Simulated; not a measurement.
All numbers below come from DFT PBE, scalar-relativistic, plane waves, PAW. All cells share a 420 eV cutoff and Γ-centred k meshes spaced about 0.3 Å⁻¹ or finer (0.25 for metals, 2π included). No spin polarisation.

Relaxed structures of Ge₂Pt₃, with energies over the first row. Coordination counts Ge atoms around Pt (those within 1.25 times the shortest such distance or 1.15 times the sum of covalent radii; a plus sign parts nearer from farther groups; a slash parts the counts of unlike sites).

```tsv
#	form	sites	V (Å³/atom)	coordination	ΔE (meV/atom)
1	R32	Ge 6c; Pt 9e	18.8	Pt 4	0
2	P-3m1	Ge 2d; Pt 1a, 2d	17.6	Pt 4+1/6	7
3	R-3c	Ge 12c; Pt 18e	16.9	Pt 4	118
```

A further structure, relaxed alike:

```
CELL_PARAMETERS angstrom
3.62665 0.00000 0.00000
0.00000 3.62665 0.00000
0.00000 0.00000 6.46822
ATOMIC_POSITIONS crystal
Ge 0.50000 0.00000 0.25395
Ge 0.00000 0.50000 0.74604
Pt 0.00000 0.00000 0.00000
Pt 0.50000 0.00000 0.63713
Pt 0.00000 0.50000 0.36287
```

Question: Place it among the others.

Answer: It is the lowest, 58 meV/atom below row 1, with space group P-4m2 (No. 115) and 17.0 Å³/atom. Counting Ge atoms around Pt, this cell has Pt 4/5 and row 1 has Pt 4. Ge is surrounded by 3 Pt at 2.45–2.48 Å and 4 Pt at 2.66 Å; Pt on a site of symmetry -4m2 is surrounded by 4 Ge at 2.45 Å and 4 Pt at 2.97 Å; around Pt on a site of symmetry 2mm lie 1 Ge at 2.48 Å, 4 Ge at 2.66 Å and 6 Pt at 2.97–3.12 Å.

The k mesh leaves some 4 meV/atom of noise in the energy of each metallic cell. Spin–orbit coupling, which can matter for Pt, is left out. With atoms moved at random, the further cell came back. Row 1, row 2 and row 3 had no clear such test and can be saddle points. The part of the Crystallography Open Database at hand lists Ge2Pt3 in space group No. 62, which no cell shown has. Some candidate types were left out of the draw beforehand, so a known form may be missing.

Wall times, where recorded: PBE cell relaxation (4 runs, 5 to 10 atoms), 2.2 to 10 min each on one thread; PBE phonon run, 15 min on 3 threads. They ran on Intel Xeon at 2.5 GHz (Skylake/Cascade Lake). Launch command of the longest: `dft run input.yaml --threads 3 --pin off --max-ram 7680MiB --backend cpu --events-out ev --progress --plain --runs-dir out`. The times give a sense of scale, and aren't a controlled comparison. The hosts were shared, and the program was a development build.
